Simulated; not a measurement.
CuCl built on the rocksalt prototype was relaxed with 5 functionals, cell and atoms free, the symmetry of the start kept (meshes: PBE 8×8×8, r2SCAN 8×8×8, PBEsol 8×8×8, LDA 8×8×8, HSE06 6×6×6). Spin-unpolarised throughout. Whether this structure exists isn't addressed.

The PBEsol result:
```cif
data_structure
_symmetry_space_group_name_H-M 'Fm-3m'
_symmetry_Int_Tables_number 225
_cell_length_a 5.0023
_cell_length_b 5.0023
_cell_length_c 5.0023
_cell_angle_alpha 90.000
_cell_angle_beta 90.000
_cell_angle_gamma 90.000
_cell_volume 125.18
loop_
_atom_site_label
_atom_site_type_symbol
_atom_site_symmetry_multiplicity
_atom_site_Wyckoff_symbol
_atom_site_fract_x
_atom_site_fract_y
_atom_site_fract_z
_atom_site_occupancy
Cu1 Cu 4 a 0.00000 0.00000 0.00000 1
Cl1 Cl 4 b 0.50000 0.00000 0.00000 1
```

Space group Fm-3m (No. 225), cubic; conventional cell a = 5.002 Å, 15.65 Å³ an atom. Cu has 6 Cl at 2.50 Å; Cl has 6 Cu at 2.50 Å.

Problem. How does the cell change with r2SCAN?

Solution. a = 5.082 Å; the volume differs by +4.8 % from PBEsol's. Cu has 6 Cl at 2.54 Å; Cl has 6 Cu at 2.54 Å.

Problem. How does the cell change with LDA?

Solution. a = 4.927 Å; the volume differs by -4.5 % from PBEsol's. Around Cu lie 6 Cl at 2.46 Å; around Cl lie 6 Cu at 2.46 Å.

Problem. Held at the r2SCAN cell, what mean stress do LDA and PBE find, and does its sign point to their own minimum?

Solution. Yes. LDA -6.49 GPa, and its relaxed volume is -8.8 % from r2SCAN's; PBE +2.10 GPa, and its relaxed volume is +3.4 % from r2SCAN's. Compression counts positive, so a positive stress asks for a larger cell.

Wall-clock times with 2 atoms in the input: LDA single point, 4.6 s; PBE band structure, 5 s; LDA relaxation, 8.3 s; PBEsol relaxation, 12 s; PBE relaxation, 15 s; r2SCAN relaxation, 21 s; HSE06 relaxation, 3.4 min. They ran on 2 threads (processor not recorded). Launch command: `dft run input.yaml --threads 2 --pin off --max-ram 2211MiB --backend cpu --events-out ev --progress --plain --runs-dir out`. The times give a sense of scale, and aren't a controlled comparison. The program was a development build.
